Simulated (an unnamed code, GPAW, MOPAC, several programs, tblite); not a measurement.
Many methods on one cell: WSTe (Janus 1T monolayer)

WSTe as a Janus 1T monolayer, relaxed with r2SCAN in the unnamed code, was computed with several methods. The sheet's in-plane cell has a = 3.345 Å, b = 3.345 Å (γ = 120.0°), and its outermost atoms lie 3.41 Å apart along the normal. Around W lie 3 S at 2.41 Å and 3 Te at 2.76 Å; around S lie 3 W at 2.41 Å; around Te lie 3 W at 2.76 Å. These are computed values for a spin-unpolarised cell that may be hypothetical; none is a measurement.

```yaml
crystal:
  lattice:
    - [3.34483, 0.00000, 0.00000]
    - [-1.67241, 2.89671, 0.00000]
    - [0.00000, 0.00000, 30.74786]
  atoms:
    - { symbol: W, position: [0.00000, 0.00000, 0.29847] }
    - { symbol: S, position: [0.33333, 0.66667, 0.34532] }
    - { symbol: Te, position: [0.66667, 0.33333, 0.23432] }
```
The sheet repeats along a and b alone.

Gaps and times are for a single point on this cell. Times are rough, from shared hosts (Arm Neoverse V2), and each method has its own mesh and cell size. PM6 (MOPAC): levels, charges or heat of formation failed a check of plausibility, so no values are given. PM6 (MOPAC), PM7 (MOPAC), GFN1-xTB (tblite), GFN2-xTB (tblite) treat a cluster of cells at its zone centre, which samples few k points: where these miss a band edge, the gap comes out too large for that reason alone. Gaps from k meshes are read at a limited set of points (mesh, symmetry points, PBE's band edges), so each method's own least gap may be somewhat smaller. xTB and the PM methods were fitted mostly to molecules, and can miss a solid's gap by electronvolts. Minimal bases can be far off for gaps. GLLB-SC's gap includes the derivative discontinuity. d marks a direct gap, i an indirect one (no mark: not told apart), a dash a value that wasn't computed or didn't pass its checks.

```
                              method              kind  gap (eV)  atoms computed  processor time
                   GFN1-xTB (tblite)     tight binding      0.53              27
                   GFN2-xTB (tblite)     tight binding         0              27
light PBE (260 eV and a coarse mesh)  light plane-wave    0.18 i               3           4.8 s
              PBE/single zeta (GPAW)       small basis    0.12 i               3
                                 PBE         semilocal    0.19 i               3            17 s
                         PM7 (MOPAC)    semi-empirical      5.35              27
                         PM6 (MOPAC)    semi-empirical         –              27
                              r2SCAN         semilocal    0.18 i               3            41 s
                      GLLB-SC (GPAW)   model potential      0.27               3
```

Against r2SCAN (0.18 eV) and with closed or daggered gaps left aside, the nearest gap at the points sampled is that of light PBE (260 eV and a coarse mesh) (0.00 eV) and the farthest that of PM7 (MOPAC) (+5.17 eV). r2SCAN is only a yardstick of convenience: semilocal gaps usually lie below measured ones, which GLLB-SC and hybrids aim to mend.

Spin-orbit coupling is left out, which matters wherever the heavy atoms make up the band edges.
